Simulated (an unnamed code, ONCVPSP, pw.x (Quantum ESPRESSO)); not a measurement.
# Equation-of-state test of one ONCV potential (Ta)

ONCVPSP 4.0.1.1 (patched build) input, shortened (lines: element, Z, core and valence counts, functional; n l f; lmax; l rc ep ncon nbas qcut; lloc lpopt rc5 dvloc0; l nproj debl; icmod fcfact rcfact), LDA (Perdew-Wang 92), scalar-relativistic:

```
  Ta 73.00   10    4  -001012      upf
    1    0    2.00
    2    0    2.00
    2    1    6.00
    3    0    2.00
    3    1    6.00
    3    2   10.00
    4    0    2.00
    4    1    6.00
    4    2   10.00
    4    3   14.00
    5    0    2.00
    5    1    6.00
    5    2    3.00
    6    0    2.00
    2
    0    2.00    0.00    5    8    6.60
    1    2.15    0.00    4    7    5.70
    2    1.70    0.00    5    9    5.00
    4    5    1.20    0.00
    0    2    0.80
    1    1    0.60
    2    2    2.20
    0    0.00    0.00
```

Atomic tests: cutoffs needed: 16 Ha and 25 Ha (the cutoffs (Ha) at which the residual kinetic energy of the hardest occupied pseudo-wave falls to 1 and 0.1 mHa per electron); ghost test: no bound ghost flagged; GHOST(+) flagged for s at 104.8 eV; largest excitation error: -8.8 meV (all-electron minus pseudo) for 5s2 5p6 5d2 6s0, out of 4 test configurations.

Crystal test: bcc Ta in pw.x 7.5, no spin, 14³ k-points, Fermi–Dirac smearing 0.01 Ry, cutoffs 60/240 Ry. The reference is all-electron LAPW (unnamed code) with the same functional, mesh and smearing; V0 and B0 come from Birch–Murnaghan fits to the pressures at five volumes. Errors are pseudo minus all-electron; Δ is the rms difference of the E(V) curves that follow from these fits, minima aligned, over ±6 % about the mean V0. Mesh and smearing are coarse, so the numbers serve the comparison and aren't converged zero-temperature values; the lattice is a test structure that the element need not adopt.

```csv
V (Å³/atom),P all-electron (GPa),P pseudo (GPa)
16.272,13.97,6.13
16.700,7.30,0.05
17.128,1.38,-5.35
17.556,-3.88,-10.11
17.984,-8.54,-14.32
```

All-electron: a0 = 3.255 Å (V0 = 17.24 Å³/atom), B0 = 217.7 GPa.

Pseudopotential: mean pressure error (GPa): -6.77; a0 (Å): 3.221; a0 error (%): -1.04; B0 error (%): +2.4; Δ (meV/atom): 25.7. This is a poor potential for the solid.

Question: At the middle volume, how do free energy and pressure move when the wave cutoff is lowered (ecutrho kept at four times it)?

Answer:

```csv
cutoff (Ry),shift of F (meV/atom),shift of P (GPa)
27,+442.9,-16.92
36,+63.5,-1.97
48,+14.5,-0.27
```

Input at the middle volume:

```
&control
  calculation='scf', prefix='x', pseudo_dir='./', outdir='./tmp', tstress=.true., disk_io='none'
/
&system
  ibrav=0, nat=1, ntyp=1, ecutwfc=60, ecutrho=240, nbnd=14,
  occupations='smearing', smearing='fd', degauss=0.01
/
&electrons
  conv_thr=1e-09, mixing_beta=0.4, electron_maxstep=70
/
ATOMIC_SPECIES
Ta 1.0 Ta.UPF
CELL_PARAMETERS angstrom
  -1.62386113 1.62386113 1.62386113
  1.62386113 -1.62386113 1.62386113
  1.62386113 1.62386113 -1.62386113
ATOMIC_POSITIONS crystal
Ta 0.0000 0.0000 0.0000
K_POINTS automatic
14 14 14 0 0 0
```

```bash
pw.x < Ta.scf.in > Ta.scf.out
```

Lines of the output:

```
Message from routine setup:
     using ibrav=0 with symmetry is DISCOURAGED, use correct ibrav instead
     lattice parameter (alat)  =       5.3151  a.u.
     unit-cell volume          =     115.5855 (a.u.)^3
     number of electrons       =        13.00
     number of Kohn-Sham states=           14
     kinetic-energy cutoff     =      60.0000  Ry
     charge density cutoff     =     240.0000  Ry
     scf convergence threshold =      1.0E-09
     Exchange-correlation= SLA  PW   NOGX NOGC
     number of k points=   104  Fermi-Dirac smearing, width (Ry)=  0.0100
     iteration #  1     ecut=    60.00 Ry     beta= 0.40
     total energy              =    -117.77987760 Ry
     estimated scf accuracy    <       0.02063353 Ry
     iteration #  2     ecut=    60.00 Ry     beta= 0.40
     total energy              =    -117.77970531 Ry
     estimated scf accuracy    <       0.00345767 Ry
     iteration #  3     ecut=    60.00 Ry     beta= 0.40
     total energy              =    -117.78014405 Ry
     estimated scf accuracy    <       0.00018648 Ry
     iteration #  4     ecut=    60.00 Ry     beta= 0.40
     total energy              =    -117.78015793 Ry
     estimated scf accuracy    <       0.00000466 Ry
     iteration #  5     ecut=    60.00 Ry     beta= 0.40
     total energy              =    -117.78015834 Ry
     estimated scf accuracy    <       0.00000073 Ry
     iteration #  6     ecut=    60.00 Ry     beta= 0.40
     total energy              =    -117.78015848 Ry
     estimated scf accuracy    <       0.00000006 Ry
     iteration #  7     ecut=    60.00 Ry     beta= 0.40
     total energy              =    -117.78015849 Ry
     estimated scf accuracy    <          1.2E-09 Ry
     iteration #  8     ecut=    60.00 Ry     beta= 0.40
     total energy              =    -117.78015849 Ry
     estimated scf accuracy    <          3.5E-09 Ry
     iteration #  9     ecut=    60.00 Ry     beta= 0.40
     the Fermi energy is    18.9369 ev
!    total energy              =    -117.78015849 Ry
     estimated scf accuracy    <          1.1E-11 Ry
     smearing contrib. (-TS)   =      -0.00532662 Ry
     The total energy is F=E-TS. E is the sum of the following terms:
     one-electron contribution =     -18.56627532 Ry
     hartree contribution      =      14.58247957 Ry
     xc contribution           =     -13.57923420 Ry
     ewald contribution        =    -100.21180192 Ry
     convergence has been achieved in   9 iterations
          total   stress  (Ry/bohr**3)                   (kbar)     P=      -53.46
     Message from routine punch:
     Nothing written, as per user request (disk_io='none')
```

The run at the middle volume (104 k-points, 9 iterations) took about 23 s on one core of a shared host (Neoverse-V1, 32 threads, 247 GiB, load 21).
